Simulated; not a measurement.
Y started on a Ga site in wurtzite GaN, 96 atoms, charge 0

All numbers come from an electronic-structure code (PAW, plane waves, no spin–orbit coupling) at the single k point (¼, ¼, ¼) without its symmetry partners. The atoms were relaxed with PBEsol in a fixed cell; other functionals are single points on those atoms unless said otherwise. The valence top and gap of the host come from its small cell on a dense mesh, with the band extrema sought between the mesh points, lined up by the mean potential, PBEsol gap 1.87 eV, HSE06 gap 3.19 eV.

Relaxed structure:

```cif
data_structure
_symmetry_space_group_name_H-M 'P 1'
_symmetry_Int_Tables_number 1
_cell_length_a 9.5482
_cell_length_b 11.0254
_cell_length_c 10.3712
_cell_angle_alpha 90.000
_cell_angle_beta 90.000
_cell_angle_gamma 90.000
_cell_volume 1091.81
loop_
_atom_site_label
_atom_site_type_symbol
_atom_site_fract_x
_atom_site_fract_y
_atom_site_fract_z
_atom_site_occupancy
Ga1 Ga 0.16590 0.08268 0.25010 1
Ga2 Ga 0.16617 0.08314 0.75004 1
Ga3 Ga 0.00016 0.33376 0.25040 1
Ga4 Ga 0.00019 0.33331 0.74991 1
Ga5 Ga 0.50017 0.08300 0.25032 1
Ga6 Ga 0.50017 0.08331 0.74940 1
Ga7 Ga 0.32865 0.33058 0.24618 1
Ga8 Ga 0.33228 0.33243 0.75537 1
Ga9 Ga 0.16681 0.58350 0.25019 1
Ga10 Ga 0.16704 0.58344 0.74954 1
Ga11 Ga 0.00018 0.83278 0.24969 1
Ga12 Ga 0.00018 0.83272 0.75045 1
Ga13 Ga 0.83443 0.08272 0.25014 1
Ga14 Ga 0.83420 0.08314 0.75001 1
Ga15 Ga 0.67170 0.33055 0.24617 1
Ga16 Ga 0.66815 0.33240 0.75540 1
Ga17 Ga 0.50018 0.58929 0.24604 1
Ga18 Ga 0.50019 0.58514 0.75525 1
Ga19 Ga 0.33268 0.83451 0.25007 1
Ga20 Ga 0.33338 0.83408 0.74998 1
Ga21 Ga 0.83349 0.58351 0.25023 1
Ga22 Ga 0.83333 0.58346 0.74954 1
Ga23 Ga 0.66768 0.83454 0.25007 1
Ga24 Ga 0.66698 0.83410 0.75000 1
Ga25 Ga 0.00024 0.16714 0.49945 1
Ga26 Ga 0.00023 0.16696 0.00012 1
Ga27 Ga 0.32909 0.16228 0.49970 1
Ga28 Ga 0.33328 0.16487 0.00001 1
Ga29 Ga 0.16349 0.41559 0.50013 1
Ga30 Ga 0.16560 0.41735 0.99993 1
Ga31 Ga 0.00021 0.66539 0.49994 1
Ga32 Ga 0.00023 0.66643 0.00004 1
Ga33 Ga 0.67130 0.16229 0.49968 1
Ga34 Ga 0.66721 0.16484 0.99999 1
Ga35 Ga 0.50026 0.41687 0.00240 1
Ga36 Ga 0.33179 0.67294 0.49969 1
Ga37 Ga 0.33200 0.66799 0.99996 1
Ga38 Ga 0.16413 0.91625 0.50053 1
Ga39 Ga 0.16639 0.91669 0.99978 1
Ga40 Ga 0.83681 0.41556 0.50014 1
Ga41 Ga 0.83488 0.41737 0.99996 1
Ga42 Ga 0.66863 0.67301 0.49973 1
Ga43 Ga 0.66849 0.66800 0.99998 1
Ga44 Ga 0.50023 0.91753 0.49955 1
Ga45 Ga 0.50024 0.91668 0.00005 1
Ga46 Ga 0.83635 0.91635 0.50052 1
Ga47 Ga 0.83409 0.91671 0.99980 1
N1 N 0.00022 0.16728 0.18828 1
N2 N 0.00024 0.16695 0.68785 1
N3 N 0.33323 0.16401 0.18707 1
N4 N 0.33311 0.16668 0.68862 1
N5 N 0.16512 0.41783 0.18688 1
N6 N 0.16755 0.41649 0.68884 1
N7 N 0.00021 0.66636 0.18833 1
N8 N 0.00024 0.66631 0.68797 1
N9 N 0.66719 0.16397 0.18702 1
N10 N 0.66734 0.16666 0.68861 1
N11 N 0.50022 0.41709 0.19427 1
N12 N 0.50031 0.41681 0.70647 1
N13 N 0.33107 0.66850 0.18696 1
N14 N 0.33391 0.66712 0.68855 1
N15 N 0.16601 0.91666 0.18764 1
N16 N 0.16621 0.91649 0.68863 1
N17 N 0.83533 0.41788 0.18692 1
N18 N 0.83297 0.41651 0.68886 1
N19 N 0.66935 0.66852 0.18699 1
N20 N 0.66655 0.66717 0.68859 1
N21 N 0.50021 0.91641 0.18836 1
N22 N 0.50023 0.91673 0.68780 1
N23 N 0.83446 0.91668 0.18767 1
N24 N 0.83426 0.91647 0.68861 1
N25 N 0.16339 0.08031 0.43794 1
N26 N 0.16608 0.08310 0.93793 1
N27 N 0.00011 0.33343 0.43817 1
N28 N 0.00016 0.33321 0.93760 1
N29 N 0.50009 0.08423 0.43876 1
N30 N 0.50013 0.08299 0.93743 1
N31 N 0.31474 0.32262 0.43089 1
N32 N 0.33245 0.33254 0.94312 1
N33 N 0.16803 0.58303 0.43884 1
N34 N 0.16665 0.58355 0.93747 1
N35 N 0.00018 0.83088 0.43789 1
N36 N 0.00015 0.83283 0.93832 1
N37 N 0.83694 0.08048 0.43799 1
N38 N 0.83423 0.08309 0.93789 1
N39 N 0.68577 0.32249 0.43078 1
N40 N 0.66788 0.33253 0.94313 1
N41 N 0.50018 0.60528 0.43065 1
N42 N 0.50015 0.58490 0.94306 1
N43 N 0.33126 0.83800 0.43806 1
N44 N 0.33329 0.83417 0.93788 1
N45 N 0.83216 0.58310 0.43893 1
N46 N 0.83364 0.58354 0.93746 1
N47 N 0.66910 0.83810 0.43806 1
N48 N 0.66702 0.83418 0.93789 1
Y1 Y 0.50031 0.41780 0.49513 1
```

Chemical potentials μ are those of reference phases of the elements at zero temperature by the same functional (the usual solids, diamond for C, grey Sn, and the molecules H2, N2, O2, F2, Cl2, Br2 and S8).

```
functional  E(defect) − E(host) − Σ nμ + q·E_VBM (eV)  monopole (eV)  alignment (eV)  formation energy at E_F = VBM (eV)  moment (μB)              wall time, shared host
    PBEsol                                      -0.84           0.00            0.00                               -0.84  0 (no spin)  9.7 s on NVIDIA GB300 (relaxation)
```

Task: Estimate the formation energy and moment that HSE06 gives on these atoms.

Result: -0.85 eV at E_F = VBM, moment 0 (no spin).

HSE06 one-electron levels near the gap (the ten most localised at most), from the host's valence top:

| level (eV) | spin | filling | atoms sharing it | element of the atom with most weight |
| --- | --- | --- | --- | --- |
| -0.21 | both | 2.00 | 63.3 | spread |
| -0.12 | both | 2.00 | 62.6 | spread |

All elements are taken at their own reference at once; growth conditions shift these energies, within the limits that competing phases set.

One k point and a cell of this size can leave errors of several tenths of an eV in such numbers.
